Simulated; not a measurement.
LaBi: changes ranked by their effect on the pressure

```
CELL_PARAMETERS angstrom
0.00000 3.32976 3.32976
3.32976 0.00000 3.32976
3.32976 3.32976 0.00000
ATOMIC_POSITIONS crystal
La 0.00000 0.00000 0.00000
Bi 0.50000 0.50000 0.50000
```

Atoms are numbered in the order listed.

The cell was built from the rocksalt type and relaxed in the same program, and has space group Fm-3m; it needn't be a known or the stable phase.

The calculation used DFT, PBE, all-electron LAPW, scalar-relativistic.

Numerical set-up: a Γ-centred 11×11×11 k mesh, Fermi–Dirac smearing of 0.05 eV, basis error target 1 meV/atom, no spin polarisation.

Spin–orbit coupling is off unless a change turns it on.

In this reference run the pressure is 0.0 GPa (positive in compression). Each change below is made alone, on the same k mesh, with fractional coordinates held unless an atom is moved; x, y and z are the Cartesian axes.

Task: One change shifts the pressure by 0.0 GPa. Which?
A. xy engineering shear strain of -2 %
B. volume scaled by 0.98
C. volume scaled by 1.02
D. atom 1 (La) moved by (0.1155, 0.1155, 0.1155) Å

Result: A. The others give: volume scaled by 1.02, -0.9 GPa; atom 1 (La) moved by (0.1155, 0.1155, 0.1155) Å, +0.5 GPa; volume scaled by 0.98, +1.0 GPa.

Time and hardware: 5 timed runs behind this (inputs of 2 atoms) took 11 s to 1.7 min of wall time each (median 16 s), on one thread of Intel Xeon 6975P-C (Granite Rapids), where recorded. Some hosts were shared, and the program was a development build.
